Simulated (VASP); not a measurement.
A run of VASP 6.6.1 is set up as follows.

INCAR

```
SYSTEM = SrTe
ALGO = Normal ; EDIFF = 1E-7
ENCUT = 520 ; GGA = PE
ISIF = 2 ; ISMEAR = 0
LASPH = .TRUE. ; LCHARG = .FALSE.
LREAL = .FALSE. ; LWAVE = .FALSE.
NBANDS = 24 ; NELM = 100
PREC = Accurate ; SIGMA = 0.01
```

Contents of KPOINTS:

```
k-points
0
G
  4 4 4
  0 0 0
```

Contents of POSCAR:

```
SrTe
1.0
    5.6771238615      0.0000000000      0.0000000000
   -2.8385619308      4.9165334845      0.0000000000
    0.0000000000      0.0000000000      6.6418215129
Sr Te
2 2
Direct
    0.3333333333      0.6666666667     -0.0625034512
    0.6666666667      0.3333333333      0.4374965488
    0.3333333333      0.6666666667      0.4375034512
    0.6666666667      0.3333333333      0.9375034512
```

Potentials or basis: VASP PAW PBE potentials, release 64 (Sr_sv, Te).

The run is started by

```bash
$ cat potpaw_PBE.64/Sr_sv/POTCAR potpaw_PBE.64/Te/POTCAR > POTCAR
$ mpirun -np 1 vasp_std > vasp.out
```

**Question.** Predict the pressure.

**Answer.** 0.3 GPa.

**Question.** Predict the band gap on the k mesh.

**Answer.** 2.27 eV, direct.

Caveat: spin-orbit coupling is left out, which moves the levels of the heavy elements. Expect the measured gap to be larger: semilocal functionals such as PBE lack the derivative discontinuity.

The PBE single point behind this (4 atoms in its input) took 74 s on one MPI rank of Intel Xeon Platinum 8375C (Ice Lake). The host was shared with other jobs, which can slow a run.
